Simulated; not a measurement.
Theory: DFT PBE, scalar-relativistic, plane waves, PAW. Settings: cutoff 420 eV, Γ-centred meshes spaced at most about 0.3 Å⁻¹, and about 0.25 Å⁻¹ or finer for metals (2π included), Gaussian smearing. No spin polarisation.

All energies are static (0 K, no zero-point motion).

Question: Order these relaxed structures of Lu2Si2O by energy, lowest first, with the energy over the lowest of them.
A.

```xyz
5
Lattice="3.4148 0.0000 0.0000 -1.7074 2.9573 0.0000 0.0000 0.0000 10.6786" Properties=species:S:1:pos:R:3 pbc="T T T"
Lu    0.0000    0.0000    6.7968
Lu    0.0000    0.0000    0.6155
Si    1.7074    0.9858    2.7403
Si    1.7074    0.9858    9.1229
O     0.0000    1.9716    6.0858
```

B.

```xyz
5
Lattice="-1.7037 1.7037 7.4742 1.7037 -1.7037 7.4742 1.7037 1.7037 -7.4742" Properties=species:S:1:pos:R:3 pbc="T T T"
Lu    0.0000    0.0000    8.9746
Lu    0.0000    0.0000    5.9737
Si    1.7037    0.0000    3.7371
Si    0.0000    1.7037    3.7371
O     0.0000    0.0000    0.0000
```

C.

```xyz
5
Lattice="-2.8344 2.8344 3.2755 2.8344 -2.8344 3.2755 2.8344 2.8344 -3.2755" Properties=species:S:1:pos:R:3 pbc="T T T"
Lu    0.0000    2.8344    1.6378
Lu    2.8344    0.0000    1.6378
Si    0.0000    0.0000    1.8124
Si    0.0000    0.0000    4.7387
O     0.0000    0.0000    0.0000
```

Answer: A (0 meV/atom), B (218 meV/atom), C (715 meV/atom). Forms: A P3m1; B I4/mmm; C I4/mmm. Counting Lu or Si atoms around O (for each partner element, those within 1.25 times its shortest distance or 1.15 times the sum of covalent radii, where it is the nearest in units of that sum or under 1.3; a plus sign parts groups by distance over the sum of covalent radii): A has O 3; B has O 8; C has O 2+8. B holds Si–Si nets (shortest 2.41 Å) (bonds between like non-metal atoms; other contacts aren't counted). All come from invented guesses.

No dispersion correction is applied, so the spacing and binding between layers, chains or molecules are poorly described (P3m1), and this can change margins and order among such cells. Cells relaxed within their symmetry can be saddle points. Some structure types and database cells were kept out of the candidates from the start, so a known form may be missing.
